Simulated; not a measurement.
Ordered cells of (Ga,In)As on the zincblende lattice and the end members GaAs and InAs in the same lattice type (22.74 and 28.50 Å³ an atom), all relaxed with r2SCAN; x is the share of In. All cells are spin-unpolarised, without nuclear motion, and some may be hypothetical.

- InGa3As4 (I-42m, 8 atoms): space group I-42m (No. 121), tetragonal; conventional cell a = 5.780 Å, c = 11.538 Å, 24.09 Å³ an atom. Ga has 4 As at 2.47 Å; As has 3 Ga at 2.45–2.47 Å and 1 In at 2.62 Å; Ga has 4 As at 2.45 Å; In has 4 As at 2.62 Å.
- InGa3As4 (P-4m2, 8 atoms): the symmetry is P-4m2 (No. 115, tetragonal); a = 4.080 Å, c = 11.588 Å in the conventional setting, 24.11 Å³ an atom. Ga is surrounded by 4 As at 2.46–2.47 Å; As is surrounded by 4 Ga at 2.47 Å; Ga is surrounded by 4 As at 2.47 Å; As is surrounded by 2 Ga at 2.46 Å and 2 In at 2.61 Å; In is surrounded by 4 As at 2.61 Å.
- InGa2As3 (I-4m2, 6 atoms): the symmetry is I-4m2 (No. 119, tetragonal); conventional cell a = 4.102 Å, c = 17.533 Å, 24.59 Å³ an atom. Ga has 4 As at 2.47–2.48 Å; As has 4 Ga at 2.48 Å; As has 2 Ga at 2.47 Å and 2 In at 2.61 Å; In has 4 As at 2.61 Å.
- InGaAs2 (I-42d, 8 atoms): space group I-42d (No. 122), tetragonal; conventional cell a = 5.899 Å, c = 11.703 Å, 25.46 Å³ an atom. Ga has 4 As at 2.46 Å; As has 2 Ga at 2.46 Å and 2 In at 2.64 Å; In has 4 As at 2.64 Å.
- In2GaAs3 (P3m1, 6 atoms): it is trigonal, P3m1 (No. 156); conventional cell a = 4.220 Å, c = 10.347 Å, 26.60 Å³ an atom. Around Ga lie 4 As at 2.45–2.55 Å; around In lie 4 As at 2.61–2.65 Å; around In lie 4 As at 2.61–2.63 Å; around As lie 3 Ga at 2.55 Å and 1 In at 2.65 Å; around As lie 4 In at 2.61–2.63 Å; around As lie 1 Ga at 2.45 Å and 3 In at 2.61 Å.
- In3GaAs4 (Amm2, 8 atoms): it is orthorhombic, Amm2 (No. 38); a = 4.244 Å, b = 8.489 Å, c = 12.008 Å in the conventional setting, 27.03 Å³ an atom. Around Ga lie 4 As at 2.49–2.54 Å; around In lie 4 As at 2.61–2.66 Å; around In lie 4 As at 2.60–2.63 Å; around As lie 2 Ga at 2.54 Å and 2 In at 2.66 Å; around As lie 1 Ga at 2.49 Å and 3 In at 2.63–2.64 Å; around As lie 4 In at 2.60–2.61 Å.
- In3GaAs4 (Pmm2, 8 atoms): it is orthorhombic, Pmm2 (No. 25); a = 4.238 Å, b = 8.485 Å, c = 6.000 Å in the conventional setting, 26.97 Å³ an atom. Around Ga lie 4 As at 2.47–2.51 Å; around As lie 2 Ga at 2.51 Å and 2 In at 2.64 Å; around In lie 4 As at 2.63–2.64 Å; around As lie 1 Ga at 2.47 Å and 3 In at 2.63–2.66 Å; around In lie 4 As at 2.63–2.66 Å; around As lie 4 In at 2.63 Å.

Question: How far does each cell lie from the end members in energy and in volume?

Answer:
```
                     cell      x  energy above the end members (meV/atom)  volume against the straight line (%)
InGa3As4 (I-42m, 8 atoms)  0.250                                      +11                                  -0.4
InGa3As4 (P-4m2, 8 atoms)  0.250                                      +19                                  -0.3
InGa2As3 (I-4m2, 6 atoms)  0.333                                      +20                                  -0.3
 InGaAs2 (I-42d, 8 atoms)  0.500                                       +8                                  -0.6
 In2GaAs3 (P3m1, 6 atoms)  0.667                                      +28                                  +0.1
 In3GaAs4 (Amm2, 8 atoms)  0.750                                      +23                                  -0.1
 In3GaAs4 (Pmm2, 8 atoms)  0.750                                      +14                                  -0.3
```
The energies are static r2SCAN values for these orderings, counted from the weighted end members.

Run times: 37 timed runs behind this (inputs of 2 to 8 atoms) took 1.5 s to 2.5 min of wall time each (median 33 s), on 2 to 4 threads of various AMD EPYC, Arm Neoverse and Intel Xeon processors. For example: r2SCAN single point (9 runs), 2.1 to 43 s each; r2SCAN relaxation (9 runs), 6.6 s to 2.5 min each. Launch command of the longest: `dft run input.yaml --threads 2 --pin off --max-ram 20275MiB --backend cpu --events-out ev --progress --plain --runs-dir out`. Each time covers all that its run computed. The hosts were shared, and the program was a development build.
